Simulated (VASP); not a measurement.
# CsH (Fm-3m) in VASP: a series of runs, part 2 of 2

VASP 6.6.1. Earlier steps stand in the parts before.

### 3 Single point, HSE06

Contents of POSCAR:

```
CsH
1.0
    0.0000000000      3.1892664303      3.1892664303
    3.1892664303      0.0000000000      3.1892664303
    3.1892664303      3.1892664303      0.0000000000
Cs H
1 1
Direct
    0.0000000000      0.0000000000      0.0000000000
    0.5000000000      0.5000000000      0.5000000000
```

Contents of INCAR.step1:

```
SYSTEM = CsH
PREC     = Accurate       ! precision mode
ENCUT    = 520            ! plane-wave cutoff, eV
EDIFF    = 1E-5           ! SCF threshold, eV
ISMEAR   = 0              ! smearing method
SIGMA    = 0.01           ! smearing width, eV
LREAL    = .False.        ! projectors in reciprocal space
LASPH    = .True.         ! aspherical terms in the spheres
NELM     = 80             ! most SCF steps
ALGO     = Normal         ! electronic algorithm
ISIF     = 2              ! what is computed and relaxed
LWAVE    = .True.         ! write WAVECAR
NBANDS   = 12             ! bands
GGA      = PE             ! functional
```

Contents of INCAR.step2:

```
SYSTEM = CsH
PREC     = Accurate       ! precision mode
ENCUT    = 520            ! plane-wave cutoff, eV
EDIFF    = 1E-6           ! SCF threshold, eV
ISMEAR   = 0              ! smearing method
SIGMA    = 0.01           ! smearing width, eV
LREAL    = .False.        ! projectors in reciprocal space
LASPH    = .True.         ! aspherical terms in the spheres
NELM     = 80             ! most SCF steps
ALGO     = Normal         ! electronic algorithm
ISIF     = 2              ! what is computed and relaxed
LWAVE    = .False.        ! write WAVECAR
LCHARG   = .True.         ! write CHGCAR
GGA      = PE             ! functional
LHFCALC  = .True.         ! exact exchange
HFSCREEN = 0.2079         ! screening, 1/A
PRECFOCK = Normal       
LELF     = .True.         ! ELF
LVHAR    = .True.       
NBANDS   = 12             ! bands
ISTART   = 1
```

Contents of KPOINTS:

```
regular mesh
0
Gamma
  4 4 4
  0 0 0
```

Potentials or basis: VASP PAW PBE potentials, release 64 (Cs_sv, H).

Command:

```console
$ cat potpaw_PBE.64/Cs_sv/POTCAR potpaw_PBE.64/H/POTCAR > POTCAR
$ cp INCAR.step1 INCAR
$ mpirun -np 1 vasp_std > vasp.out
$ cp INCAR.step2 INCAR
$ mpirun -np 1 vasp_std > vasp.out
```

OUTCAR:

```text
SYSTEM = CsH
   PREC = Accurate
   ENCUT = 520
   EDIFF = 1E-6
   ISMEAR = 0
   LREAL = .False.
   LASPH = .True.
   NELM = 80
   ISIF = 2
   GGA = PE
   LHFCALC = .True.
   HFSCREEN = 0.2079
   PRECFOCK = Normal
   ISTART = 1

 ion  position               nearest neighbor table
   1  0.000  0.000  0.000-
   2  0.500  0.500  0.500-

  LATTYP: Found a face centered cubic cell.
 ALAT       =     6.3785328606

  Lattice vectors:

 A1 = (   0.0000000000,   3.1892664303,   3.1892664303)
 A2 = (   3.1892664303,   0.0000000000,   3.1892664303)
 A3 = (   3.1892664303,   3.1892664303,   0.0000000000)

Analysis of symmetry for initial positions (statically):
=====================================================================
 Subroutine PRICEL returns:
 Original cell was already a primitive cell.

 Routine SETGRP: Setting up the symmetry group for a
 face centered cubic supercell.

 Subroutine GETGRP returns: Found 48 space group operations
 (whereof 48 operations were pure point group operations)
 out of a pool of 48 trial point group operations.

The static configuration has the point symmetry O_h .

Analysis of symmetry for dynamics (positions and initial velocities):
=====================================================================
 Subroutine PRICEL returns:
 Original cell was already a primitive cell.

 Routine SETGRP: Setting up the symmetry group for a
 face centered cubic supercell.

 Subroutine GETGRP returns: Found 48 space group operations
 (whereof 48 operations were pure point group operations)
 out of a pool of 48 trial point group operations.

The dynamic configuration has the point symmetry O_h .

 Subroutine INISYM returns: Found 48 space group operations
 (whereof 48 operations are pure point group operations),
 and found     1 'primitive' translations

[... 113 lines left out ...]
   IVDW    =     0    specifies the selected vdW correction
   LEPSILON=     F    determine dielectric tensor
   LRPA    =     F    only Hartree local field effects (RPA)
 non-spin polarized calculation
 Gauss-broadening in eV      SIGMA  =   0.01
  energy-cutoff  :      520.00
  volume of cell :       64.88
 maximum number of plane-waves:      1807
 NGX is ok and might be reduce to    36
  NGX = 28; NGY = 28; NGZ = 28

 number of electron       9.9999999 magnetization

 Free energy of the ion-electron system (eV)
  ---------------------------------------------------
  ext. energy  EPLUGINS =         0.00000000
  ---------------------------------------------------
  free energy    TOTEN  =        -5.20237409 eV

  energy without entropy =       -5.20237409  energy(sigma->0) =       -5.20237409

 E-fermi :  -0.4482     XC(G=0):  -6.0757

 val. band max:       -0.5647868134   @ k =   0.5000   0.0000   0.0000
 cond. band min:       2.6813038909   @ k =   0.5000   0.0000   0.0000
 fundamental gap:      3.2460907043
 Fermi energy:        -0.4481542080

 k-point     1 :       0.0000    0.0000    0.0000
  band No.  band energies     occupation
      1     -23.4644      2.00000
      2      -8.8994      2.00000
      3      -8.8994      2.00000
      4      -8.8994      2.00000
      5      -2.3377      2.00000
      6       5.7877      0.00000
      7       5.7877      0.00000
      8       5.7877      0.00000
      9       6.4172      0.00000
     10       7.6457      0.00000
     11       7.6457      0.00000
     12       9.4452      0.00000
[... 91 lines left out ...]
 k-point     8 :      -0.2500    0.5000    0.2500
  band No.  band energies     occupation
      1     -23.3515      2.00000
      2      -9.4109      2.00000
      3      -9.4109      2.00000
      4      -9.2358      2.00000
      5      -1.3304      2.00000
      6       4.6740      0.00000
      7       4.6740      0.00000
      8       5.7618      0.00000
      9       9.0916      0.00000
     10       9.6256      0.00000
     11       9.6256      0.00000
     12       9.6563      0.00000

------------------------ aborting loop because EDIFF is reached ----------------------------------------

  FORCE on cell =-STRESS in cart. coord.  units (eV):
  Direction    XX          YY          ZZ          XY          YZ          ZX
  --------------------------------------------------------------------------------------
  -------------------------------------------------------------------------------------
  Total        0.0446807      0.0446807      0.0446807     -0.0000000      0.0000000     -0.0000000
  in kB        1.1033884      1.1033884      1.1033884     -0.0000000      0.0000000     -0.0000000
  external PRESSURE =       1.1033884 kB  Pullay stress =       0.0000000 kB

 VOLUME and BASIS-vectors are now :
 -----------------------------------------------------------------------------
  energy-cutoff  :      520.00
  volume of cell :       64.88
      direct lattice vectors                 reciprocal lattice vectors
     0.000000000  3.189266430  3.189266430    -0.156775864  0.156775864  0.156775864
     3.189266430  0.000000000  3.189266430     0.156775864 -0.156775864  0.156775864
     3.189266430  3.189266430  0.000000000     0.156775864  0.156775864 -0.156775864

 POSITION                                       TOTAL-FORCE (eV/Angst)
 -----------------------------------------------------------------------------------
      0.00000      0.00000      0.00000         0.000000      0.000000     -0.000000
      3.18927      3.18927      3.18927         0.000000      0.000000      0.000000
 -----------------------------------------------------------------------------------
    total drift:                               -0.000002     -0.000003     -0.000003

  FREE ENERGIE OF THE ION-ELECTRON SYSTEM (eV)
  ---------------------------------------------------
  free  energy   TOTEN  =        -5.2023740890 eV

  energy  without entropy=       -5.2023740890  energy(sigma->0) =       -5.20237409
```

Wall time 1.7 min (1 thread of Intel Xeon Platinum 8559C (Emerald Rapids), shared host); peak memory 0.31 GiB.

What came out:

- Free energy: -5.2024 eV
- Pressure: 0.1 GPa
- Band gap on the k mesh: 3.25 eV, direct

Levels at points of the mesh, in eV from the valence-band top:
```csv
k point,band 1,band 2,band 3,band 4,band 5,band 6,band 7,band 8,band 9,band 10
"(0.00, 0.00, 0.00)",-22.90,-8.33,-8.33,-8.33,-1.77,6.35,6.35,6.35,6.98,8.21
"(0.50, 0.00, 0.00)",-22.81,-9.22,-8.43,-8.43,0.00,3.25,5.86,5.86,8.46,9.64
"(0.50, 0.50, 0.00)",-22.79,-9.06,-8.61,-8.61,-1.22,4.19,6.67,9.28,9.50,9.50
```

Caveat: the k mesh is coarse (spacing up to 0.43 Å⁻¹), so the values aren't converged, least of all with exact exchange; the PAW data sets were made with another functional, which shifts forces and pressure a little; spin-orbit coupling is left out, which moves the levels of the heavy elements.
